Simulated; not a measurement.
**Equation of state of tantalum, omega (AlB2-type)**

All numbers below come from DFT, PBEsol, plane waves (420 eV) with PAW, scalar-relativistic. (PAW data from PBE, frozen cores regenerated.)

The cell is scaled uniformly from the relaxed one, with fractional coordinates and shape fixed. Energies are extrapolated to zero smearing, pressures are those at the given smearing. Magnetic state: spin not included.

| V (Å³/atom) | E − E₀ (meV/atom) | P (GPa) |
| --- | --- | --- |
| 15.838 | 191.9 | 32.03 |
| 16.558 | 79.2 | 19.24 |
| 17.278 | 18.2 | 8.73 |
| 17.998 | 0.0 | 0.04 |
| 18.718 | 17.2 | -7.14 |
| 19.438 | 63.7 | -13.09 |
| 20.158 | 134.6 | -18.01 |

Q: Fit a third-order Birch-Murnaghan equation.

A: V₀ = 17.99 Å³/atom, B₀ = 197 GPa, B₀′ = 3.7.

Cost: 7 timed runs behind this (PBEsol equation of state; inputs of 3 atoms) took 2.2 to 3.8 s of wall time each (median 2.4 s), on 2 threads (processor not recorded). The program was a development build.
